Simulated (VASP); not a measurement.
Cd2TeO:

```
CELL_PARAMETERS angstrom
-2.23185 2.23185 4.00568
2.23185 -2.23185 4.00568
2.23185 2.23185 -4.00568
ATOMIC_POSITIONS crystal
Cd 0.25000 0.75000 0.50000
Cd 0.75000 0.25000 0.50000
Te 0.00000 0.00000 0.00000
O 0.50000 0.50000 0.00000
```

The cell was built by a generator and needn't be a form met in nature.

```yaml
Program: VASP 6.6.1
Task: relaxation of cell and atoms
Functional: PBE
Potentials_or_basis: VASP PAW PBE potentials, release 64 (Cd, Te, O)
Cutoff: 520 eV
k_mesh: 5 × 5 × 5
Occupations: gaussian, width 0.15 eV
Spin: no spin polarisation
```

At the start: pressure 1.6 GPa; volume 19.95 Å³/atom.

Problem. How do energy, volume and symmetry change on relaxing?

Solution. Over 4 steps the energy falls by 86.4 meV/atom and the volume is 20.12 Å³/atom (+0.8 %); space group I4/mmm (No. 139, to 0.05 Å).

The path:
```
step  energy change (eV)  largest force (eV/Å)  pressure (GPa)  volume (Å³)
   1              0.0000                0.0000            1.62        79.81
   2             -0.1680                0.0000           -0.49        82.07
   3             -0.2853                0.0000           -3.07        85.45
   4             -0.3457                0.0000            0.18        80.48
```

Final structure:
```
CELL_PARAMETERS angstrom
-2.40332 2.40332 3.48333
2.40332 -2.40332 3.48333
2.40332 2.40332 -3.48333
ATOMIC_POSITIONS crystal
Cd 0.25000 0.75000 0.50000
Cd 0.75000 0.25000 0.50000
Te 0.00000 0.00000 0.00000
O 0.50000 0.50000 0.00000
```

Caveat: the k mesh is coarse (spacing up to 0.40 Å⁻¹), so the values aren't converged.

Cost: the PBE cell relaxation behind this (4 atoms in its input) needed 36 s of wall time on one MPI rank of Intel Xeon Platinum 8559C (Emerald Rapids). Launch command: `mpirun -np 1 vasp_std > vasp.out`. The host was shared, so the time is rough.
